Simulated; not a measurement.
**CaZn2N2 (CaAl2Si2 type type): from bands to localised orbitals**

Aim: build maximally localised Wannier functions for CaZn2N2 (CaAl2Si2 type type) from several sets of trial orbitals, and check spreads and centres, and how well the models interpolate the bands. The runs, in order: PBE, anion s p, 6×6×4; PBE, anion s p, 6×6×2; PBE, anion s p, 12×12×4; PBE, anion p, 6×6×4; PBE, metal d and anion p, 6×6×4; PBE, metal d and anion p, disentangled, 6×6×4; PBE, metal d, 6×6×4; r2SCAN, anion s p, 6×6×4; r2SCAN, anion p, 6×6×4; r2SCAN, metal d and anion p, disentangled, 6×6×4 (level, trial orbitals, Wannier mesh).

Computed with an electronic-structure code (plane waves, PAW, unless a step's input says otherwise).

## 1. Starting point

Symmetry: P-3m1, No. 164, trigonal system. The conventional cell has a = 3.440 Å, b = 3.440 Å, c = 5.978 Å, α = 90.00°, β = 90.00°, γ = 120.00°. Ca (site symmetry -3m) is surrounded by 6 N at 2.53 Å. Around Zn (site symmetry 3m) lie 4 N at 2.07 to 2.25 Å. N (site symmetry 3m) has 4 Zn at 2.07 to 2.25 Å and 3 Ca at 2.53 Å as nearest neighbours.

Structure file:

```xyz
5
Lattice="3.4402 0.0000 0.0000 -1.7201 2.9793 0.0000 0.0000 0.0000 5.9779" Properties=species:S:1:pos:R:3 pbc="T T T"
Ca    0.0000    0.0000    0.0000
Zn    0.0000    1.9862    3.8156
Zn    1.7201    0.9931    2.1623
N     0.0000    1.9862    1.5620
N     1.7201    0.9931    4.4159
```

Cell and atoms come from an earlier r2SCAN relaxation.

## 2. PBE, anion s p, 6×6×4

File input.yaml:

```yaml
crystal:
  lattice:
    - [3.4402063157, 0.0, 0.0]
    - [-1.7201031579, 2.9793060637, 0.0]
    - [0.0, 0.0, 5.9778850857]
  atoms:
    - { symbol: Ca, position: [0.0, 0.0, 0.0] }
    - { symbol: Zn, position: [0.3333333333, 0.6666666667, 0.6382788272] }
    - { symbol: Zn, position: [0.6666666667, 0.3333333333, 0.3617211728] }
    - { symbol: "N", position: [0.3333333333, 0.6666666667, 0.2612936893] }
    - { symbol: "N", position: [0.6666666667, 0.3333333333, 0.7387063107] }
kpoints:
  mp_grid: { grid: [6, 6, 4] }
  band_path:
    path:
      - [[0.0, 0.0, 0.0], [0.5, -5.308836174039e-17, -2.248910955113e-18], [0.3333333333333, 0.3333333333333, -2.99854794015e-18], [0.0, 0.0, 0.0], [-5.264565557177e-36, 1.756029396821e-35, 0.5], [0.5, -5.327439496205e-17, 0.5], [0.3333333333333, 0.3333333333333, 0.5], [-5.264565557177e-36, 1.756029396821e-35, 0.5]]
      - [[0.5, -5.327439496205e-17, 0.5], [0.5, -5.308836174039e-17, -2.248910955113e-18]]
      - [[0.3333333333333, 0.3333333333333, 0.5], [0.3333333333333, 0.3333333333333, -2.99854794015e-18]]
    npoints: 10
hamiltonian:
  xc: pbe
scf:
  occupations: { method: fixed }
  n_extra_bands: 6
output:
  forces: false
  stress: false
  eigenvalues: true
  wannier:
    kmesh: [6, 6, 4]
    projections: [{ species: "N", l: s, shell: 2 }, { species: "N", l: p, shell: 2 }]
    minimise: true
    write_hr: true
    conv_tol: 1.0e-08
    max_iter: 3000
  write_density: true
  write_potential: true
  elf: true
  volumetric_format: npy
```

Run with:

```
$ dft run input.yaml --threads 4 --pin off --max-ram 5529MiB --backend cpu --events-out ev --progress --plain --runs-dir out
```

After this run come: PBE, anion s p, 6×6×2; PBE, anion s p, 12×12×4; PBE, anion p, 6×6×4; PBE, metal d and anion p, 6×6×4; PBE, metal d and anion p, disentangled, 6×6×4; PBE, metal d, 6×6×4; r2SCAN, anion s p, 6×6×4; r2SCAN, anion p, 6×6×4; r2SCAN, metal d and anion p, disentangled, 6×6×4.

Q: Predict the results of all the runs planned. Wanted: total spread, PBE, anion s p, 6×6×4; total spread, PBE, anion s p, 6×6×2; total spread, PBE, anion s p, 12×12×4; total spread, PBE, anion p, 6×6×4; total spread, PBE, metal d and anion p, 6×6×4; total spread, PBE, metal d and anion p, disentangled, 6×6×4; total spread, PBE, metal d, 6×6×4; total spread, r2SCAN, anion s p, 6×6×4; total spread, r2SCAN, anion p, 6×6×4.

As calculated:

| quantity | value |
| --- | --- |
| total spread, PBE, anion s p, 6×6×4 | 16.04 Å² over 8 functions |
| total spread, PBE, anion s p, 6×6×2 | 15.39 Å² over 8 functions |
| total spread, PBE, anion s p, 12×12×4 | 18.80 Å² over 8 functions |
| total spread, PBE, anion p, 6×6×4 | 15.26 Å² over 6 functions |
| total spread, PBE, metal d and anion p, 6×6×4 | 14.37 Å² over 16 functions |
| total spread, PBE, metal d and anion p, disentangled, 6×6×4 | 15.24 Å² over 16 functions |
| total spread, PBE, metal d, 6×6×4 | 8.55 Å² over 10 functions |
| total spread, r2SCAN, anion s p, 6×6×4 | 15.47 Å² over 8 functions |
| total spread, r2SCAN, anion p, 6×6×4 | 14.73 Å² over 6 functions |
| total spread, r2SCAN, metal d and anion p, disentangled, 6×6×4 | 14.77 Å² over 16 functions |
| centres of the first set | 0.24 to 0.50 Å from the nearest atom |

What this shows: With PBE, anion s p, 6×6×4 the 8 functions move off the atoms, with a mean spread of 2.01 Å²; 94 % of the total is gauge invariant. The total spread goes from 15.39 Å² on 6×6×2 to 18.80 Å² on 12×12×4: finite differences in k understate it on coarse meshes, while the largest miss of a band goes from 0.22 to 0.06 eV. On one set and mesh the functional gives 16.04 (PBE), 15.47 (r2SCAN) Å². The disentangled models miss some band by up to 1.6 eV, which may lie outside their frozen windows.

Time and hardware: 10 timed runs behind this (inputs of 5 atoms) needed 3.5 to 18 s of wall time each (median 6.8 s), on 4 threads of Arm Neoverse N1. The hosts were shared, and the program was a development build.
